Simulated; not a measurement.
The calculation used DFT PBE, scalar-relativistic, plane waves, PAW. The screen uses 420 eV, coarse Γ-centred meshes (up to 0.6 Å⁻¹ on the start cell), Gaussian smearing of 0.2 eV, tolerances of 0.08 eV/Å and 0.8 GPa and 16 steps at most, with the symmetry of each start kept. No spin polarisation. Energies are free energies per atom, good to about 0.1 eV/atom between metallic cells, end volumes are rough, and groups of ends are read at 0.1 Å.

These relaxed cells of CsCd2 both derive from the bcc lattice, more or less distorted, and differ in how Cs and Cd are arranged on its sites.

Cell 1.

Space group P6/mmm (No. 191). a = 6.126 Å, b = 6.126 Å, c = 7.113 Å, α = 90.00°, β = 90.00°, γ = 120.00°
```json
{"atom": "Cs", "site": "2c", "symmetry": "-6m2", "x": "0.3333", "y": "0.6667", "z": "0.0000"}
{"atom": "Cd", "site": "2d", "symmetry": "-6m2", "x": "0.3333", "y": "0.6667", "z": "0.5000"}
{"atom": "Cd", "site": "2e", "symmetry": "6mm", "x": "0.0000", "y": "0.0000", "z": "0.2964"}
```

Cell 2.

Space group I4/mmm (No. 139). a = 4.216 Å, b = 4.216 Å, c = 13.245 Å, α = 90.00°, β = 90.00°, γ = 90.00°
| atom | site | symmetry | x | y | z |
| --- | --- | --- | --- | --- | --- |
| Cs | 2a | 4/mmm | 0.0000 | 0.0000 | 0.0000 |
| Cd | 4e | 4mm | 0.0000 | 0.0000 | 0.2875 |

Q: Which of the two orders is favoured, and by what margin per atom?

A: Cell 2 (I4/mmm) is lower; cell 1 (P6/mmm) lies about 0.17 eV/atom higher. Cell 2, 39.2 Å³/atom: Cs is surrounded by 2 Cd at 3.81 Å, 8 Cd at 4.10 Å and 4 Cs at 4.22 Å; Cd is surrounded by 4 Cd at 3.14 Å, 1 Cs at 3.81 Å and 4 Cs at 4.10 Å. Cell 1, 38.5 Å³/atom: Cs has 3 Cs at 3.54 Å, 2 Cd at 3.56 Å and 6 Cd at 4.12 Å; around Cd on a site of symmetry -6m2 lie 3 Cd at 3.54 Å, 2 Cs at 3.56 Å and 6 Cd at 3.82 Å; around Cd on a site of symmetry 6mm lie 1 Cd at 2.90 Å, 6 Cd at 3.82 Å and 6 Cs at 4.12 Å.

Cells relaxed within their symmetry can be saddle points. Other orderings may lie lower. Some types were kept out of the candidates beforehand, so the set may lack a known form.

Run times: of two of the runs behind this (PBE cell relaxation; inputs of 3 to 6 atoms), the shorter needed 72 s of wall time and the longer 2.6 min, on one thread of AMD EPYC (Zen 3). Launch command: `dft run input.yaml --threads 1 --pin off --max-ram 2560MiB --backend cpu --events-out ev --progress --plain --runs-dir out`. The hosts were shared with other jobs. The program was a development build.
